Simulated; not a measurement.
## Guessed and relaxed cells of GeI4

Recipe of this trial structure of GeI4: random cell by space group and Wyckoff sites (R-3m, No. 166). The dimensions are guesses.

POSCAR.start

```
Ge I
1.0
     3.64282    2.10318    5.36586
    -3.64282    2.10318    5.36586
     0.00000   -4.20637    5.36586
Ge I
1 4
Direct
  0.00000 0.00000 0.00000
  0.50000 0.50000 0.50000
  0.50000 0.50000 0.00000
  0.00000 0.50000 0.50000
  0.50000 0.00000 0.50000
```

Method: DFT PBE, scalar-relativistic, plane waves, PAW. Cutoff 420 eV, Gaussian smearing, Γ-centred meshes. Cell and atoms relax first on a coarse mesh and then on a finer one. In between, the cell is made exact in the group found at 0.06 Å. In metals the finer mesh still leaves noise of several meV/atom or more. The steps can't lower the symmetry of their start. No spin polarisation.

POSCAR.end

```
Ge I
1.0
     3.29693    1.90348    7.09886
    -3.29693    1.90348    7.09886
     0.00000   -3.80697    7.09886
Ge I
1 4
Direct
  0.00000 0.00000 0.00000
  0.50000 0.50000 0.50000
  0.50000 0.50000 0.00000
  0.00000 0.50000 0.50000
  0.50000 0.00000 0.50000
```

The symmetry stays R-3m (No. 166). The volume per atom grows by 8.4 %, from 49.3 to 53.5 Å³. The shortest distance goes from 3.41 Å (I–I) to 3.30 Å (Ge–I and I–I). The ratio c/a of the conventional cell changes by a factor of 1.46.

```yaml
Volume_per_atom: 53.5 Å³
Density: 3.6 g/cm³
Formation_energy: +0.55 eV/atom
Gap_on_the_9×9×9_mesh_of_the_5-atom_cell: 0 eV (a metal)
```

Formation energies are uncorrected and refer to the elements' standard structures at the same level. A positive value: parting into the elements would lower its energy.

The last run used Gaussian smearing of 0.10 eV. Weakly bound directions are ill-defined at this level, which has no dispersion term. These runs have no spin–orbit coupling, which can matter for I. The cell is a metal run without spin; a magnetic state may lie lower. The reference form of I is held partly by dispersion forces, which this level lacks. Symmetry constrained the relaxation, so the result can be a saddle point. In all, the 3 runs took 7.3 min on 1 thread of Intel(R) Xeon(R) Platinum 8259CL CPU @ 2.50GHz (Skylake/Cascade Lake), on a shared host. Another cell of GeI4 relaxed alike, in P6/mmm, lies 52 meV/atom lower, so this cell isn't the stable form at this level.
